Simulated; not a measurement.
**Electric field gradients in ZnH₆Se₂O₈**

The cell is a structure deposited in the COD, ions relaxed with PBE at fixed cell.

```
CELL_PARAMETERS angstrom
7.15500 0.00000 0.00000
0.00000 6.88800 0.00000
-4.04375 0.00000 7.40138
ATOMIC_POSITIONS crystal
Zn 0.00000 0.00000 0.00000
Zn 0.00000 0.50000 0.50000
H 0.20806 0.83753 0.58019
H 0.79194 0.33753 0.91981
H 0.79194 0.16247 0.41981
H 0.20806 0.66247 0.08019
H 0.50500 0.51316 0.74645
H 0.49500 0.01316 0.75355
H 0.49500 0.48684 0.25355
H 0.50500 0.98684 0.24645
H 0.10855 0.71584 0.87187
H 0.89145 0.21584 0.62813
H 0.89145 0.28416 0.12813
H 0.10855 0.78416 0.37187
Se 0.32629 0.22333 0.87427
Se 0.67371 0.72333 0.62573
Se 0.67371 0.77667 0.12573
Se 0.32629 0.27667 0.37427
O 0.07658 0.33126 0.33359
O 0.92342 0.83126 0.16641
O 0.92342 0.66874 0.66641
O 0.07658 0.16874 0.83359
O 0.80671 0.26977 0.50272
O 0.19329 0.76977 0.99728
O 0.19329 0.73023 0.49728
O 0.80671 0.23023 0.00272
O 0.28705 0.07715 0.24358
O 0.71295 0.57715 0.25642
O 0.71295 0.92285 0.75642
O 0.28705 0.42285 0.74358
O 0.34361 0.03665 0.72811
O 0.65639 0.53665 0.77189
O 0.65639 0.96335 0.27189
O 0.34361 0.46335 0.22811
```

Atoms are numbered from 1 in the order listed; like atoms form one site, named after its first atom.

Method: Kohn–Sham DFT, r2SCAN, plane waves and PAW, scalar-relativistic, 500 eV cutoff, Γ-centred 4×4×4 k-points, Fermi–Dirac smearing 0.02 eV.

Conventions: |V_zz| ≥ |V_yy| ≥ |V_xx|, η = (V_xx − V_yy)/V_zz, C_Q = eQV_zz/h. Directions are in the Cartesian axes of the cell vectors above, for the atom listed; none is given where the gradient is under 0.02 or η is above 0.95.

```tsv
site	first atom	first shell	V_zz (10²¹ V/m²)	η	direction of V_zz (x, y, z)
Zn	1	6 O at 2.09–2.16 Å	2.76	0.19	0.31 0.40 0.86
H3	3	1 O at 0.99 Å; also 1 O at 1.79 Å	3.29	0.09	-0.24 0.73 0.63
H7	7	1 O at 1.01 Å; also 1 O at 1.67 Å	2.56	0.15	0.97 0.13 0.22
H11	11	1 O at 1.00 Å; also 1 O at 1.63 Å	2.64	0.12	0.06 0.37 0.93
Se	15	3 O at 1.69–1.83 Å	-36.0	0.33	0.42 -0.10 0.90
O19	19	1 Se at 1.69 Å, 1 Zn at 2.09 Å; also 1 H at 1.63 Å	14.80	0.21	0.96 -0.24 0.13
O23	23	2 H at 0.99–1.00 Å, 1 Zn at 2.11 Å	-11.31	0.86	0.99 0.10 0.08
O27	27	1 Se at 1.70 Å, 1 Zn at 2.16 Å; also 1 H at 1.67 Å	14.29	0.17	-0.13 0.80 0.59
O31	31	1 H at 1.01 Å, 1 Se at 1.83 Å; also 1 H at 1.79 Å	-13.42	0.86	0.23 0.70 -0.67
```

At H3, H7 and H11 V_zz points along its bond to O (within 3°) in each case. At O19 and O27 V_zz points along the shorter of its two bonds, to Se (within 3°) in each case. At Se V_zz stands upright on the plane through its three neighbours (within 11°).

The largest force is 0.8 eV/Å, so the atoms aren't at the calculated equilibrium and relaxing them would move these values. With these PAW files V_zz is typically within 2 to 3 % of all-electron values, but misses above 10 % occur on Zn. The lattice is static: at room temperature water may turn and average the couplings of its hydrogen.

The run behind this (34 atoms in its input) took 86 s on 4 threads of Arm Neoverse V1. Launch command: `dft run input.yaml --threads 4 --pin off --max-ram 8192MiB --backend cpu --events-out ev --progress --plain --runs-dir out`. The host was shared with other jobs. The program was a development build.
